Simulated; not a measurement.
Structures of BiCl$_{3}$: which is lowest?

Plane-wave DFT with scalar-relativistic PAW potentials, cutoff 420 eV, Γ-centred meshes chosen by cell and gap, Gaussian smearing with energies taken to zero width. Every cell was relaxed (cell and atoms) in a run of its own, within the symmetry of its start. Functional: PBE.

Relaxed structures (starts from databases or built by putting these elements on another compound's sites):
A. P6_3/mmc, 8 atoms in the computed cell, a = 5.074 Å, c = 8.650 Å; sites (symmetry × multiplicity) Bi -6m2 × 2, Cl -6m2 × 2 + 3m. × 4; start: built
B. R-3c, 8 atoms in the computed cell, a = 6.838 Å, c = 18.786 Å; sites (symmetry × multiplicity) Bi -3. × 6, Cl .2 × 18; start: built
C. I4/mmm, 4 atoms in the computed cell, a = 4.634 Å, c = 8.167 Å; sites (symmetry × multiplicity) Bi 4/mmm × 2, Cl -4m2 × 4 + 4/mmm × 2; start: built
D. Pm-3n, 8 atoms in the computed cell, a = 5.663 Å; sites (symmetry × multiplicity) Bi m-3. × 2, Cl -4m.2 × 6; start: built

Question: Rank them by energy. Could pressure change the order?

Answer:
| structure | group | E − E(lowest) (meV/atom) | V (Å³/atom) | gap on mesh (eV) |
| --- | --- | --- | --- | --- |
| B | R-3c | 0.0 | 31.70 | 2.28 |
| A | P6_3/mmc | 257 | 24.11 | 1.91 |
| C | I4/mmm | 481 | 21.92 | 0.91 |
| D | Pm-3n | 556 | 22.70 | 0.00 |

B is lowest, 257 meV/atom under A. A is denser by 7.59 Å³/atom, so pressure favours it: ΔE/ΔV, with ΔE in eV and 1 eV/Å³ = 160.2 GPa, gives about 5 GPa for equal enthalpy if both cells were rigid, a rough figure since the two compress differently. Other structures may lie lower than all of these, and vibrations aren't counted.

Spin-orbit coupling is left out, which matters for the bands of heavy elements. For Tl, Pb and Bi spin-orbit coupling shifts energies too.

Timing: 4 timed runs behind this (PBE cell relaxation; inputs of 4 to 8 atoms) needed 27 to 61 s of wall time each, on one thread of Arm Neoverse V1 or Intel Xeon 6975P-C (Granite Rapids). Launch command: `dft run input.yaml --threads 1 --pin off --max-ram 2560MiB --backend cpu --events-out ev --progress --plain --runs-dir out`. The hosts were shared, so the times are rough. The program was a development build.
